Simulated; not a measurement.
**LaN in the F-43m structure: from stress constants e to strain constants d (computed with an electronic-structure code)**

Space group F-43m (No. 216), 2 atoms in the cell of the first input below: a = 3.969 Å, b = 3.969 Å, c = 3.969 Å, α = 60.00°, β = 60.00°, γ = 60.00°.

The structure was started from a prototype and need not be a known phase, relaxed without spin–orbit coupling to zero pressure (pressure 0.0 GPa with this functional, without spin–orbit coupling). Functional: PBE.

Input:

```yaml
crystal:
  lattice:
    - [0.0, 2.806459895, 2.806459895]
    - [2.806459895, 0.0, 2.806459895]
    - [2.806459895, 2.806459895, 0.0]
  atoms:
    - { symbol: La, position: [0.0, 0.0, 0.0] }
    - { symbol: "N", position: [0.25, 0.25, 0.25] }
basis:
  ecutwfc: 420
  ecutrho_ratio: 4
kpoints:
  mp_grid: { grid: [10, 10, 10] }
hamiltonian:
  xc: pbe
scf:
  occupations: { method: fixed }
output:
  forces: true
  stress: true
  eigenvalues: true
  polarization: {}
elastic:
  mode: relaxed_ion
  stencil: two_point
```

```bash
dft run input.yaml --threads 4 --pin off --max-ram 9216MiB --backend cpu --events-out ev --progress --plain --runs-dir out
```

Time: 28 s on 4 threads of Arm Neoverse V2 (shared host), peak memory 0.55 GiB.

Elastic constants with relaxed ions (GPa, engineering shears):

```
      xx    yy    zz    yz    xz    xy
xx  99.3  79.7  79.7   0.0   0.0   0.0
yy  79.7  99.3  79.7   0.0   0.0   0.0
zz  79.7  79.7  99.3   0.0   0.0   0.0
yz   0.0   0.0   0.0  31.2   0.0   0.0
xz   0.0   0.0   0.0   0.0  31.2   0.0
xy   0.0   0.0   0.0   0.0   0.0  31.2
```

Proper piezoelectric stress tensor e (C/m²):

|  | xx | yy | zz | yz | xz | xy |
| --- | --- | --- | --- | --- | --- | --- |
| x | 0.000 | 0.000 | 0.000 | -0.390 | 0.000 | 0.000 |
| y | 0.000 | 0.000 | 0.000 | 0.000 | -0.390 | 0.000 |
| z | 0.000 | 0.000 | 0.000 | 0.000 | 0.000 | -0.390 |

Signs follow the polarity of the cell as typed: the inverted crystal has all signs reversed.

Problem. Which piezoelectric strain constant d is largest in size (symmetry may tie others with it)?

Solution. d = e C⁻¹ gives d(x; yz) = -12.5 pC/N, tied by symmetry with others.

```tsv
	xx	yy	zz	yz	xz	xy
x	0.0	0.0	0.0	-12.5	0.0	0.0
y	0.0	0.0	0.0	0.0	-12.5	0.0
z	0.0	0.0	0.0	0.0	0.0	-12.5
```

Caveats: no phonons were computed, so distortions that enlarge the cell are untested, and the real phase may be another, perhaps a centrosymmetric one without piezoelectricity; no spin-orbit coupling, which matters for these elements.

The piezoelectric response is pure shear: a strain in the yz plane polarises the crystal along x, while normal strains along the cubic axes preserve twofold axes that forbid any polarisation. Shear removes that cancellation among the tetrahedral bonds and lets the La and N sublattices shift against each other. Charge transfer between N 2p and La 5d states during this shift probably adds to the polarisation.

The size of d reflects both the stress constant of -0.390 C/m² and the modest shear stiffness of 31.2 GPa, since a softer lattice strains more under a given stress. The lattice is softer still against tetragonal shear, as the small gap between 99.3 and 79.7 GPa shows, but that mode doesn't couple to the polarisation and so doesn't enhance d. The elastic constants satisfy the cubic conditions for stability against small homogeneous strains. The total response alone doesn't reveal how much comes from sublattice displacement and how much from electronic redistribution at clamped ions.
